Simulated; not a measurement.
Level of theory: DFT PBE, scalar-relativistic, plane waves, PAW. All cells share a 420 eV cutoff and Γ-centred k meshes spaced at most about 0.3 Å⁻¹ (about 0.25 or finer for metals, 2π included). Spin is collinear in cells that carry moments; the others ran without spin or lost their moments.

Each guess is relaxed in cell and atoms at zero pressure, on a coarse mesh first where it starts far from rest and then on a converged one. The steps can't lower the symmetry of the start, but it can rise. Energies are static (0 K, no zero-point motion).

Two unrelaxed guesses for Ta2Ti:

A.

```cif
data_structure
_symmetry_space_group_name_H-M 'Fd-3m:1'
_symmetry_Int_Tables_number 227
_cell_length_a 7.2852
_cell_length_b 7.2852
_cell_length_c 7.2852
_cell_angle_alpha 90.000
_cell_angle_beta 90.000
_cell_angle_gamma 90.000
_cell_volume 386.66
loop_
_atom_site_label
_atom_site_type_symbol
_atom_site_symmetry_multiplicity
_atom_site_Wyckoff_symbol
_atom_site_fract_x
_atom_site_fract_y
_atom_site_fract_z
_atom_site_occupancy
Ti1 Ti 8 a 0.50000 0.00000 0.50000 1
Ta1 Ta 16 d 0.12500 0.62500 0.12500 1
```

B.

```cif
data_structure
_symmetry_space_group_name_H-M 'P6_3/mmc'
_symmetry_Int_Tables_number 194
_cell_length_a 4.1896
_cell_length_b 4.1896
_cell_length_c 7.5391
_cell_angle_alpha 90.000
_cell_angle_beta 90.000
_cell_angle_gamma 120.000
_cell_volume 114.60
loop_
_atom_site_label
_atom_site_type_symbol
_atom_site_symmetry_multiplicity
_atom_site_Wyckoff_symbol
_atom_site_fract_x
_atom_site_fract_y
_atom_site_fract_z
_atom_site_occupancy
Ti1 Ti 2 a 0.00000 0.00000 0.00000 1
Ta1 Ta 4 f 0.33333 0.66667 0.51566 1
```

Task: Do they relax into the same structure? If not, which is lower?

Result: No. A ends lower, by 271 meV/atom. A: Fd-3m at 16.1 Å³/atom → Fd-3m (cubic Laves (C15) type) at 19.2 Å³/atom; B: P6_3/mmc at 19.1 Å³/atom → P6/mmm at 19.1 Å³/atom. Counting all near atoms (those within 1.25 times the shortest distance at each site; a plus sign parts nearer from farther groups), the end of A has Ta 6+6, Ti 16 and the end of B has Ta 8, Ti 8. End of A. Conventional cell: a = 7.718 Å. Around Ta lie 6 Ta at 2.73 Å and 6 Ti at 3.20 Å; Ti has 12 Ta at 3.20 Å and 4 Ti at 3.34 Å. End of B. Conventional cell: a = 4.928 Å, c = 2.719 Å. Ti has 2 Ti at 2.72 Å and 6 Ta at 2.85 Å; Ta has 5 Ta at 2.72–2.85 Å and 3 Ti at 2.85 Å.

Ends held by symmetry can be saddle points. Neither end is the lowest form computed: that has Ti and Ta ordered on fcc sites, space group Immm (No. 71) and lies 139 meV/atom below the better end. Even the lowest of the cells shown lies +0.27 eV/atom against the elements. Spin–orbit coupling, which can matter for Ta, is left out. The magnetic state reached may not be the lowest. Some candidate types were left out of the draw beforehand, so a known form may be missing.
